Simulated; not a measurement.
## Sn2GeO2, before and after

This trial cell of Sn2GeO2 was written down by chemical analogy (P-3m1, No. 164). Its size is a guess.

start.cif

```cif
data_structure
_symmetry_space_group_name_H-M 'P-3m1'
_symmetry_Int_Tables_number 164
_cell_length_a 3.1000
_cell_length_b 3.1000
_cell_length_c 10.7000
_cell_angle_alpha 90.000
_cell_angle_beta 90.000
_cell_angle_gamma 120.000
_cell_volume 89.05
loop_
_atom_site_label
_atom_site_type_symbol
_atom_site_symmetry_multiplicity
_atom_site_Wyckoff_symbol
_atom_site_fract_x
_atom_site_fract_y
_atom_site_fract_z
_atom_site_occupancy
Sn1 Sn 2 d 0.66667 0.33333 0.38000 1
Ge1 Ge 1 a 0.00000 0.00000 0.00000 1
O1 O 2 d 0.66667 0.33333 0.91000 1
```

These are results of DFT PBE, scalar-relativistic, plane waves, PAW, not measurements. Cutoff 420 eV, Gaussian smearing, Γ-centred meshes. Cell and atoms relax first on a coarse mesh, the cell is then made exact in the group found at 0.06 to 0.08 Å, and last on a converged mesh; the steps can't lower the symmetry of their start. No spin polarisation.

end.cif

```cif
data_structure
_symmetry_space_group_name_H-M 'P-3m1'
_symmetry_Int_Tables_number 164
_cell_length_a 3.0851
_cell_length_b 3.0851
_cell_length_c 11.6400
_cell_angle_alpha 90.000
_cell_angle_beta 90.000
_cell_angle_gamma 120.000
_cell_volume 95.95
loop_
_atom_site_label
_atom_site_type_symbol
_atom_site_symmetry_multiplicity
_atom_site_Wyckoff_symbol
_atom_site_fract_x
_atom_site_fract_y
_atom_site_fract_z
_atom_site_occupancy
Sn1 Sn 2 d 0.66667 0.33333 0.37724 1
Ge1 Ge 1 a 0.00000 0.00000 0.00000 1
O1 O 2 d 0.66667 0.33333 0.91981 1
```

The symmetry stays P-3m1 (No. 164). The volume per atom grows by 7.7 %, from 17.8 to 19.2 Å³. The shortest distance goes from 2.03 Å (Ge–O) to 2.01 Å (Ge–O).

| Property | Result |
| --- | --- |
| Volume per atom | 19.19 Å³ |
| Density | 5.92 g/cm³ |
| Energy over the elements | −0.72 eV/atom |
| Gap on the 12×12×4 mesh of the 5-atom cell | 0 eV (a metal) |

Formation energies are uncorrected and refer to the elements' standard structures at the same level (O₂ as a molecule). The references include grey tin. Whether it is stable depends on the other phases of the system, which aren't compared here.

The last run used Gaussian smearing of 0.10 eV. Weakly bound directions are ill-defined at this level, which has no dispersion term. A structure relaxed within its symmetry needn't be a true minimum.

Run times: 3 of the runs behind this (PBE cell relaxation; inputs of 5 atoms) needed 7.7 s to 1.8 min of wall time each, on one thread of Intel Xeon at 2.7 GHz. Launch command: `dft run input.yaml --threads 1 --pin off --max-ram 2560MiB --backend cpu --events-out ev --progress --plain --runs-dir out`. The hosts were shared, and the program was a development build.
